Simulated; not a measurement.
A set of 12 reactions (hydrolysis), with CCSD(T)/CBS values in kJ/mol:

```csv
reaction,ΔE
`N/C(Cl)=C\O` + H₂O → `N/C(O)=C\O` + HCl,19.1
`[F][Cd][O][SiH3]` + H₂O → `[OH][Cd][F]` + `O[SiH3]`,21.9
`[GeH3][GeH2][GeH2][GeH3]` + H₂O → `[OH][GeH2][GeH3]` + `[GeH3][GeH3]`,34.8
`BN[Si](C)(O)F` + H₂O → `C[Si](O)(O)F` + `BN`,-54.3
`F[CH2][AlH][SiH3]` + H₂O → `[OH][AlH][SiH3]` + `CF`,-163.0
`[SeH][SiH]1CS1` + H₂O → `O[SiH]1CS1` + H₂Se,-29.0
`CC(C)(C)O[Si]O` + H₂O → `O[Si]O` + `CC(C)(C)O`,-1.3
`[F][Sc]([F])[F]` + H₂O → `[OH][Sc]([F])[F]` + H–F,44.8
`[CH3][In]([F])[GeH3]` + H₂O → `[CH3][In]([OH])[F]` + GeH₄,30.0
`C[CH2][SnH]([F])[F]` + H₂O → `[OH][SnH]([F])[F]` + `CC`,-30.1
`[O]=[Mo](=[O])([OH])[Cl]` + H₂O → `[O]=[Mo](=[O])([OH])[OH]` + HCl,39.0
`C[O][Al]([NH2])[Cl]` + H₂O → `C[O][Al]([OH])[Cl]` + NH₃,-39.4
```

Program: an electronic-structure code. Geometries: PBE0-D4/def2-TZVP. ΔE: electronic, gas phase. CCSD(T)/CBS is the MP2 limit (def2-TZVPP, def2-QZVPP) plus CCSD(T) − MP2 in def2-TZVPP, frozen cores. This one scheme is used for every species. Double bonds are as drawn, so ΔE can hold a change between cis and trans. Functionals use def2-TZVPP. B3LYP here is the variant with VWN-RPA as its local correlation; programs differ in this. Elements past krypton have def2 core potentials. For Cd, Ge, In, Mo, Sc, Se, Sn outer-core shells are correlated without core-valence functions, which leaves a few kJ/mol of doubt a bond. Scalar relativity is left out up to krypton. One conformer a species, not always the lowest.

Problem. Give the mean, mean absolute and largest difference (level minus CCSD(T)/CBS, kJ/mol) for: r2SCAN-D4, B3LYP-D4, ωB97X-V, B2PLYP, r2SCAN, B3LYP, HF/def2-TZVPP, SCS-MP2/def2-TZVPP, CCSD/def2-TZVPP, CCSD(T)/def2-TZVPP, MP2/def2-QZVPP, SCS-MP2/def2-QZVPP, HF/CBS(def2), CCSD/CBS(def2). (Estimate.)

Solution. Computed: 
| level | mean | mean absolute | largest |
| --- | --- | --- | --- |
| r2SCAN-D4 | -4.1 | 6.0 | 11.4 |
| B3LYP-D4 | -3.1 | 4.7 | -8.8 |
| ωB97X-V | -5.3 | 6.9 | -14.1 |
| B2PLYP | -6.4 | 7.5 | -15.7 |
| r2SCAN | -5.1 | 7.0 | 11.7 |
| B3LYP | -8.4 | 10.0 | -20.5 |
| HF/def2-TZVPP | -12.7 | 14.8 | -32.7 |
| SCS-MP2/def2-TZVPP | -3.8 | 5.3 | -11.6 |
| CCSD/def2-TZVPP | -4.1 | 4.9 | -9.5 |
| CCSD(T)/def2-TZVPP | -2.8 | 3.5 | -6.2 |
| MP2/def2-QZVPP | 1.6 | 3.2 | 16.0 |
| SCS-MP2/def2-QZVPP | -2.5 | 4.6 | -10.5 |
| HF/CBS(def2) | -12.8 | 15.3 | -35.7 |
| CCSD/CBS(def2) | -1.3 | 1.7 | -3.4 |

The largest T1 diagnostic in the set is 0.025, for `[O]=[Mo](=[O])([OH])[OH]` (customary mark 0.02).

CCSD(T)/CBS is a level of theory with its own doubt, and the functionals carry their triple-zeta basis error, so these figures describe this set and don't rank the functionals.

Wall-clock times of runs on species here (2 to 17 atoms): PBE0-D4/def2-TZVPP single point (36 runs), 0.15 to 13 s each on 2 to 4 threads, plus one NVIDIA H100 GPU for 3 of the runs; wB97X-V/def2-TZVPP single point (36 runs), 0.4 to 15 s each on 2 to 4 threads, plus one NVIDIA H100 GPU for 3 of the runs; MP2/def2-QZVPP single point (24 runs), 3.4 to 50 s each on 2 to 4 threads, plus one NVIDIA H100 GPU for 3 of the runs; PBE0-D4/def2-TZVP vibrational analysis (32 runs), 0.8 s to 5.1 min each on 2 to 4 threads, plus one NVIDIA H100 GPU for 2 of the runs. They ran on various AMD EPYC, Arm Neoverse and Intel Xeon processors (where recorded). Some hosts and some GPUs were shared with other jobs. The program was a development build.
